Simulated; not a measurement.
Theory: DFT PBE, scalar-relativistic, plane waves, PAW. Settings: cutoff 420 eV, Γ-centred meshes spaced at most about 0.3 Å⁻¹, and about 0.25 Å⁻¹ or finer for metals (2π included), Gaussian smearing. No spin polarisation.

These are static total energies at zero pressure.

Two forms of LaTiH3 were relaxed alike.

1.

```xyz
5
Lattice="3.3419 0.0000 0.0000 0.0000 3.2307 3.0832 0.0000 -3.2307 3.0832" Properties=species:S:1:pos:R:3 pbc="T T T"
La    1.6710    0.0000    2.0545
Ti    0.0000    0.0000    5.3117
H     1.6710    2.2698    2.5768
H     1.6710   -2.2698    2.5768
H     0.0000    0.0000    3.5560
```

2.

```xyz
5
Lattice="4.3221 0.0000 0.0000 0.0000 4.3221 0.0000 0.0000 0.0000 3.8478" Properties=species:S:1:pos:R:3 pbc="T T T"
La    0.0000    0.0000    0.0000
Ti    2.1610    2.1610    0.0000
H     0.0000    2.1610    1.9239
H     2.1610    0.0000    1.9239
H     0.0000    0.0000    1.9239
```

Problem. Which form is favoured at zero pressure, and by what margin per atom?

Solution. Cell 1 is lower, by 0.89 eV/atom. Cell 1 has space group Amm2 (No. 38), 13.3 Å³/atom and no gap on its mesh; cell 2 has space group P4/mmm (No. 123), 14.4 Å³/atom and no gap. Counting H atoms around La and Ti (those within 1.25 times the shortest such distance or 1.15 times the sum of covalent radii; a plus sign parts nearer from farther groups; the shortest distance is added where it is long for a bond), cell 1 has La 4+2, Ti 1+4 and cell 2 has La 2, Ti 8+8 from 2.9 Å. The denser one is the lower, and pressure would at first widen the difference. In cell 1, La has 4 H at 2.25–2.33 Å, 2 H at 2.74 Å, 2 La at 3.34 Å, 2 Ti at 3.35 Å and 6 Ti at 3.64–3.66 Å; Ti has 1 H at 1.76 Å, 4 H at 1.96 Å, 2 Ti at 3.34 Å, 2 La at 3.35 Å, 2 H at 3.49 Å and 6 La at 3.64–3.66 Å; around H on a site of symmetry m lie 1 H at 1.92 Å, 2 Ti at 1.96 Å, 1 La at 2.33 Å and 1 La at 2.74 Å; 1 more site not described. In cell 2, around La lie 2 H at 1.92 Å, 8 H at 2.89 Å and 4 Ti at 3.06 Å; Ti is surrounded by 8 H at 2.89 Å and 4 La at 3.06 Å; H on a site of symmetry mmm has 2 H at 2.16 Å, 4 La at 2.89 Å and 4 Ti at 2.89 Å; 1 more site not described. Both come from invented guesses. The lowest form computed isn't among them: it has the cubic perovskite type, space group Pm-3m (No. 221), 11.9 Å³/atom and lies 143 meV/atom below the best shown.

With hydrogen, zero-point motion can shift such differences by 10 meV/atom or more. Cells relaxed within their symmetry can be saddle points. Some candidate types were left out of the draw beforehand, so a known form may be missing.
